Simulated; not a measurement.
An input:

```yaml
crystal:
  lattice:
    - [3.0563571675, 0.0, 0.0]
    - [-1.5281785837, 2.6468829501, 0.0]
    - [0.0, 0.0, 5.1290544617]
  atoms:
    - { symbol: Au, position: [0.3333333333, 0.6666666667, 0.25] }
    - { symbol: Au, position: [0.6666666667, 0.3333333333, 0.75] }
hamiltonian:
  xc: rpbe
  pseudopotentials:
    kind: paw
    paw:
      Au: "pseudopotentials/Au.paw"
basis:
  ecutwfc: 420
  fft_grid_basis: typed
kpoints:
  mp_grid: { grid: [14, 14, 7], shift: [0, 0, 0] }
magnetization:
  spin_polarized: false
scf:
  occupations: { method: fermi_dirac, width: 0.1 }
  lower_state_search: "off"
output:
  stress: true
```

and its output:

```
Engine: dft, x86_64-unknown-linux-gnu
Pseudopotentials: kind: paw
Pseudopotential: Au, paw, valence charge 19, recommended cutoff 420 eV (normal) 
Functional definition: RPBE
  parameter kappa = 0.804
  parameter beta = 0.06672455060314922
  exchange = rpbe_x(kappa = kappa, mu = beta*pi^2/3)
  correlation = pbe_c(beta = beta)
Crystal: 2 atoms, lattice volume = 41.493 Å³
Basis set: ecut = 420 eV, 785 PW (Γ)
Bands: 23, of which v1, the nominal top of the filled ones, is band 19 counted from 1 (18 counted from 0)
Symmetry: 24 space group operations
Space group: P63/mmc (ITA 194), of the structure as read, at distance tolerance 3.5e-5 Å
k-points: 96 of 1372
Non-local potential: Au, projectors of the file, l = 0: 3, l = 1: 2, l = 2: 2, l = 3: 1
PAW form: soft (Blöchl's): semilocal exchange-correlation on the pseudo side does not see the compensation charge
PAW frozen core: Au, regenerated for the run's functional, and the local potential with it (the file was generated under x = pbe(κ = 0.804, μ = 0.2195149727645171), c = pbe(β = 0.06672455060314922))
PAW one-centre angular grid: Au, 590 points (default); XC on 64 Gauss nodes
Initial density: superposition of atomic densities (neutral atoms: chi_scale 0, normalization atom), corrected by the library's trained network
Initial wavefunctions: pseudopotential atomic-orbital guess
Functional: x = rpbe, c = pbe(β = 0.06672455060314922)
SCF iter   1: F=—  HF=-26326.804926 eV  |F-HF|=—  |Δ(HF+E_count)|=         —  Δρ=4.11e-3  dr2=7.25e-3  ethr=1.77e-3  ⟨swp⟩=4.9  Hψ=8312  notcnv=0
SCF iter   2: F=—  HF=-26326.804534 eV  |F-HF|=—  |Δ(HF+E_count)|=   3.92e-4  Δρ=1.72e-3  dr2=1.13e-3  ethr=1.91e-5  ⟨swp⟩=2.4  Hψ=4040  notcnv=0
SCF iter   3: F=—  HF=-26326.804451 eV  |F-HF|=—  |Δ(HF+E_count)|=   8.28e-5  Δρ=4.45e-4  dr2=3.82e-5  ethr=2.96e-6  ⟨swp⟩=2.0  Hψ=3107  notcnv=0
SCF iter   4: F=—  HF=-26326.804490 eV  |F-HF|=—  |Δ(HF+E_count)|=   3.90e-5  Δρ=6.72e-5  dr2=9.13e-7  ethr=1.01e-7  ⟨swp⟩=2.0  Hψ=3975  notcnv=0
iter 5 did not close the SCF: its close was put off for the readings that it lacked (scf_convergence_deferred on its scf_iter line)
SCF iter   5: F=-26326.804491 eV  HF=-26326.804491 eV  |F-HF|=1.32e-8  |Δ(HF+E_count)|=   8.20e-7  Δρ=1.52e-5  dr2=9.42e-8  ethr=2.40e-9  ⟨swp⟩=2.1  Hψ=3366  notcnv=0
SCF iter   6: F=-26326.804491 eV  HF=-26326.804491 eV  |F-HF|=6.25e-9  |Δ(HF+E_count)|=   3.95e-8  Δρ=3.67e-6  dr2=3.84e-9  ethr=2.48e-10  ⟨swp⟩=2.0  Hψ=7444  notcnv=0
SCF 1 converged in 6 iterations: F = -26326.804491 eV  dr2 = 3.84e-9
SCF converged after 6 iterations
Free energy (F): -26326.804491 eV
Harris-Foulkes:  -26326.804491 eV  (|F-HF|=6.25e-9)
Internal energy: -26326.779495 eV  (E = F + TS)
E sigma→0 (E₀):  -26326.791993 eV
Entropy (-TS):   -0.024996 eV (-12.498 meV/atom)
Fermi energy:    15.857048 eV
--- Per-component energies (eV) ---
  E_band       = -567.158189
  E_kinetic    = 1205.172102
  E_local      = -3990.615931  (includes V_loc(G=0)·N_el)
  E_nonlocal   = 148.533714
  E_hartree    = 1669.427470
  E_xc         = -453.550717
  E_vxc        = -546.002922  (∫ρ·V_xc dr)
  E_paw        = -19442.318566  (= ΣΔE_a)
  E_vpaw       = -723.103987  (= ΣTr[D̂ρ^β])
  E_aug_tail   = 0.002924  (compensation charges beyond the density's cutoff)
  E_ewald      = -5463.336081
  E_core_change = -0.094409  (= ΣΔE_core)
  E_smearing   = -0.024996  (= −TS)
  E_closure    = 0.000000  (closes the sum)
  Σ components = -26326.804491   (vs F -26326.804491, Δ=0.00e0)
--- Stress (GPa, compression-positive) ---
       -9.428194      -0.000000      -0.000000
       -0.000000      -9.428194      -0.000000
       -0.000000      -0.000000      -9.271910
  P = ⅓ Tr σ = -9.3761 GPa (-93.761 kbar)
```

Launched by

```sh
dft run input.yaml --threads 2 --pin off --max-ram 5120MiB --backend cpu --events-out ev --progress --plain --runs-dir out
```

On 2 threads of Intel(R) Xeon(R) Platinum 8259CL CPU @ 2.50GHz (Skylake/Cascade Lake) (shared host) this took about 2.9 s of wall time and 5.3 s of CPU time.
